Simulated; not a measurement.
Computed with DFT PBE, scalar-relativistic, plane waves, PAW. All cells share a 420 eV cutoff and Γ-centred k meshes spaced about 0.3 Å⁻¹ or finer (0.25 for metals, 2π included). No spin polarisation.

Structures of Sn2TeAs4, relaxed with PBE:

A.

```cif
data_structure
_symmetry_space_group_name_H-M 'I-42m'
_symmetry_Int_Tables_number 121
_cell_length_a 5.7517
_cell_length_b 5.7517
_cell_length_c 11.7769
_cell_angle_alpha 90.000
_cell_angle_beta 90.000
_cell_angle_gamma 90.000
_cell_volume 389.61
loop_
_atom_site_label
_atom_site_type_symbol
_atom_site_symmetry_multiplicity
_atom_site_Wyckoff_symbol
_atom_site_fract_x
_atom_site_fract_y
_atom_site_fract_z
_atom_site_occupancy
Sn1 Sn 4 d 0.00000 0.50000 0.25000 1
Te1 Te 2 b 0.50000 0.50000 0.00000 1
As1 As 8 i 0.16726 0.16726 0.11005 1
```

B.

```cif
data_structure
_symmetry_space_group_name_H-M 'R-3m:H'
_symmetry_Int_Tables_number 166
_cell_length_a 4.0743
_cell_length_b 4.0743
_cell_length_c 35.6307
_cell_angle_alpha 90.000
_cell_angle_beta 90.000
_cell_angle_gamma 120.000
_cell_volume 512.23
loop_
_atom_site_label
_atom_site_type_symbol
_atom_site_symmetry_multiplicity
_atom_site_Wyckoff_symbol
_atom_site_fract_x
_atom_site_fract_y
_atom_site_fract_z
_atom_site_occupancy
Sn1 Sn 6 c 0.66667 0.33333 0.90278 1
Te1 Te 3 a 0.00000 0.00000 0.00000 1
As1 As 6 c 0.00000 0.00000 0.85401 1
As2 As 6 c 0.00000 0.00000 0.71760 1
```

With PBE the energies per atom relative to A are: B +15 meV.

Question: What do the differences become with r2SCAN (500 eV) at these PBE geometries?

Answer: The order stays A < B.

| cell | group | coarse PBE screen (meV/atom, to 10) | PBE, fine mesh (meV/atom) | r2SCAN at the PBE cell (meV/atom) | r2SCAN pressure (GPa) | gap PBE (eV) | gap r2SCAN (eV) |
| --- | --- | --- | --- | --- | --- | --- | --- |
| A | I-42m | 0 | 0 | 0 | -1.4 | 0.00 | 0.00 |
| B | R-3m | 10 | 15 | 39 | -1.7 | 0.00 | 0.00 |

Energies count from A, gaps are read on the mesh, and pressure is positive in compression.

Even the lowest cell shown lies +0.06 eV/atom against the elements' standard structures at this level. For metals, differences of a few meV/atom aren't resolved. Spin–orbit coupling, which can matter for Te, is left out. With atoms moved at random, A (by 21 meV/atom) fell into a lower structure. B had no clear such test and can be a saddle point.

Wall-clock times with 7 atoms in the input, where recorded: r2SCAN single point (2 runs), 1.8 to 2.9 min each; PBE cell relaxation (2 runs), 3.9 to 7.6 min each. They ran on one thread of Intel Xeon Platinum 8488C (Sapphire Rapids). Launch command: `dft run input.yaml --threads 1 --pin off --max-ram 2560MiB --backend cpu --events-out ev --progress --plain --runs-dir out`. The times give a sense of scale, and aren't a controlled comparison. The hosts were shared with other jobs. The program was a development build.
